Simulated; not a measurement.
Input and command of a calculation (plane waves; scalar-relativistic PAW potentials unless the input names others):

```yaml
crystal:
  lattice:
    - [3.6505013664, 0.0, 0.0]
    - [-1.8252506832, 3.1614269199, 0.0]
    - [0.0, 0.0, 32.0]
  atoms:
    - { symbol: W, position: [0.0, 0.0, 0.5] }
    - { symbol: Te, position: [0.3333333333, 0.6666666667, 0.5569970957] }
    - { symbol: Te, position: [0.3333333333, 0.6666666667, 0.4430029043] }
  periodic: [true, true, false]
basis:
  ecutwfc: 420
kpoints:
  mp_grid: { grid: [12, 12, 1] }
hamiltonian:
  xc: pbe
  dispersion: d3bj
scf:
  occupations: { method: gaussian, width: 0.02 }
  convergence: { dr2_threshold: 1.0e-16 }
  max_iter: 50
output:
  forces: true
  eigenvalues: true
  stress: true
relax:
  adjacent_minimum: "off"
  f_tol: 0.01
  max_steps: 40
```

```bash
dft run input.yaml --threads 1 --pin off --max-ram 2560MiB --backend cpu --events-out ev --progress --plain --runs-dir out
```

Abridged log:
```
Basis set: ecut = 420 eV, 7127 PW (Γ), exchange–correlation on 50×50×432 points (8 copies of the dense FFT grid, shifted against one another)
Bands: 28, of which v1, the nominal top of the filled ones, is band 23 counted from 1 (22 counted from 0)
Symmetry: 12 space group operations
k-points: 19 of 144 (time reversal used)
SCF iter   1: F=—  HF=-24345.927413 eV  |F-HF|=—  |Δ(HF+E_count)|=         —  Δρ=1.92e-3  dr2=6.10e-3  ethr=1.77e-3  ⟨swp⟩=16.5  Hψ=4085  notcnv=0
SCF iter   2: F=—  HF=-24345.933452 eV  |F-HF|=—  |Δ(HF+E_count)|=   6.04e-3  Δρ=1.05e-3  dr2=1.89e-3  ethr=1.33e-5  ⟨swp⟩=4.2  Hψ=1526  notcnv=0  defer=19
SCF iter   3: F=—  HF=-24345.936443 eV  |F-HF|=—  |Δ(HF+E_count)|=   2.99e-3  Δρ=3.78e-4  dr2=2.56e-3  ethr=4.11e-6  ⟨swp⟩=3.1  Hψ=949  notcnv=0  defer=19
SCF iter   4: F=—  HF=-24345.936155 eV  |F-HF|=—  |Δ(HF+E_count)|=   2.88e-4  Δρ=1.24e-4  dr2=1.20e-4  ethr=4.11e-6  ⟨swp⟩=2.9  Hψ=806  notcnv=0  defer=19
SCF iter   5: F=—  HF=-24345.936140 eV  |F-HF|=—  |Δ(HF+E_count)|=   1.48e-5  Δρ=4.36e-5  dr2=8.84e-6  ethr=2.61e-7  ⟨swp⟩=3.1  Hψ=853  notcnv=0  defer=19
SCF iter   6: F=—  HF=-24345.936147 eV  |F-HF|=—  |Δ(HF+E_count)|=   7.01e-6  Δρ=1.04e-5  dr2=1.51e-6  ethr=1.92e-8  ⟨swp⟩=3.3  Hψ=1119  notcnv=0  defer=19
SCF iter   7: F=—  HF=-24345.936228 eV  |F-HF|=—  |Δ(HF+E_count)|=   8.03e-5  Δρ=3.09e-6  dr2=4.99e-8  ethr=3.29e-9  ⟨swp⟩=2.9  Hψ=775  notcnv=0  defer=19
SCF iter   8: F=—  HF=-24345.936228 eV  |F-HF|=—  |Δ(HF+E_count)|=   1.01e-7  Δρ=7.48e-7  dr2=3.88e-9  ethr=1.08e-10  ⟨swp⟩=3.1  Hψ=1091  notcnv=0  defer=19
   ...
SCF iter   5: F=—  HF=-24345.976053 eV  |F-HF|=—  |Δ(HF+E_count)|=   3.09e-9  Δρ=9.07e-7  dr2=5.35e-9  ethr=7.75e-11  ⟨swp⟩=3.8  Hψ=1001  notcnv=0  defer=19
SCF iter   6: F=—  HF=-24345.976053 eV  |F-HF|=—  |Δ(HF+E_count)|=   2.11e-9  Δρ=1.38e-7  dr2=1.12e-10  ethr=1.16e-11  ⟨swp⟩=3.0  Hψ=833  notcnv=0  defer=19
SCF iter   7: F=—  HF=-24345.976053 eV  |F-HF|=—  |Δ(HF+E_count)|=  7.86e-10  Δρ=5.13e-8  dr2=2.29e-11  ethr=2.44e-13 (applied; sched 1.00e-12)  ⟨swp⟩=3.7  Hψ=1110  notcnv=0  defer=19
SCF iter   8: F=—  HF=-24345.976053 eV  |F-HF|=—  |Δ(HF+E_count)|=  9.46e-11  Δρ=7.26e-9  dr2=2.79e-13  ethr=4.98e-14 (applied; sched 1.00e-12)  ⟨swp⟩=2.7  Hψ=745  notcnv=0  defer=19
SCF iter   9: F=—  HF=-24345.976053 eV  |F-HF|=—  |Δ(HF+E_count)|=  4.37e-11  Δρ=3.32e-9  dr2=1.02e-13  ethr=6.05e-16 (applied; sched 1.00e-12)  ⟨swp⟩=3.3  Hψ=1177  notcnv=0  defer=19
SCF iter  10: F=—  HF=-24345.976053 eV  |F-HF|=—  |Δ(HF+E_count)|=  1.24e-10  Δρ=8.64e-10  dr2=8.36e-15  ethr=2.22e-16 (applied; sched 1.00e-12)  ⟨swp⟩=3.6  Hψ=1111  notcnv=0  defer=19
SCF iter  11: F=—  HF=-24345.976053 eV  |F-HF|=—  |Δ(HF+E_count)|=  8.73e-11  Δρ=1.75e-10  dr2=3.01e-16  ethr=1.82e-17 (applied; sched 1.00e-12)  ⟨swp⟩=3.2  Hψ=1034  notcnv=0  defer=19
SCF iter  12: F=-24345.976053 eV  HF=-24345.976053 eV  |F-HF|=3.64e-12  |Δ(HF+E_count)|=  5.46e-11  Δρ=3.26e-11  dr2=1.11e-17  ethr=1.00e-12  ⟨swp⟩=9.5  Hψ=1861  notcnv=0
SCF 5 converged in 12 iterations: F = -24345.976053 eV  dr2 = 1.11e-17
relax step   5: F+E_penalty+E_count = -24345.97605313 eV  Δ(F+E_penalty+E_count) = -1.161e-5 eV  max|allowed force component| = 3.099e-3 eV/Å  Δτ_max = 0.0011 Å  (12 SCF iters, accepted)
SCF converged after 12 iterations
Free energy (F): -24345.976053 eV
Harris-Foulkes:  -24345.976053 eV  (|F-HF|=3.64e-12)
Internal energy: -24345.976053 eV  (E = F + TS)
E sigma→0 (E₀):  -24345.976053 eV
Fermi energy:    -4.408102 eV
  E_disp       = -1.088933  (pairwise vdW)
--- Forces (eV/Å), atoms counted from 1 ---
  atom   1  W      0.00000000     0.00000000     0.00000000
  atom   2  Te     0.00000000     0.00000000    -0.00309937
  atom   3  Te     0.00000000     0.00000000     0.00309937
--- 2D stress c σ (N/m, compression-positive) ---
       -3.776327       0.000000       0.000000
        0.000000      -3.776327       0.000000
        0.000000       0.000000       0.000000
  P = ½ c Tr σ = -3.7763 N/m
  ° read free of the cell's end (the report's vacuum.weakly_bound_levels)
--- Relaxed structure (5 steps of the walk, 4 accepted, 0 SCFs on fresh bases) ---
  F+E_penalty+E_count = -24345.97605313 eV   max|allowed force component| = 3.099e-3 eV/Å
  cell:  # Å, volume = 369.3054 Å³
    - [3.65050136, 0.0, 0.0]
    - [-1.82525068, 3.16142691, 0.0]
    - [0.0, 0.0, 32.0]
  atoms:
    - { symbol: W, position: [0.0, 0.0, 0.5] }
    - { symbol: Te, position: [0.33333333, 0.66666666, 0.55532360] }
    - { symbol: Te, position: [0.33333333, 0.66666666, 0.44467639] }
```

One setting here is needlessly strict: a threshold far tighter than needed (scf.convergence.dr2_threshold: not typed → 1e-16). It leaves the result as it was and can only cost iterations: the run converged in 70 SCF iterations over all its steps (reference: 31) with an energy at zero smearing within 0.01 meV/atom of the reference's, largest force 0.003 eV/Å, gap on the mesh 0.81 eV. A reference run from the same start on usual settings converged, and the end of its own relaxation has largest force 0.003 eV/Å, gap on the mesh 0.81 eV.

Time: 120 s on 1 thread of Arm Neoverse V2 (shared host), peak memory 0.55 GiB.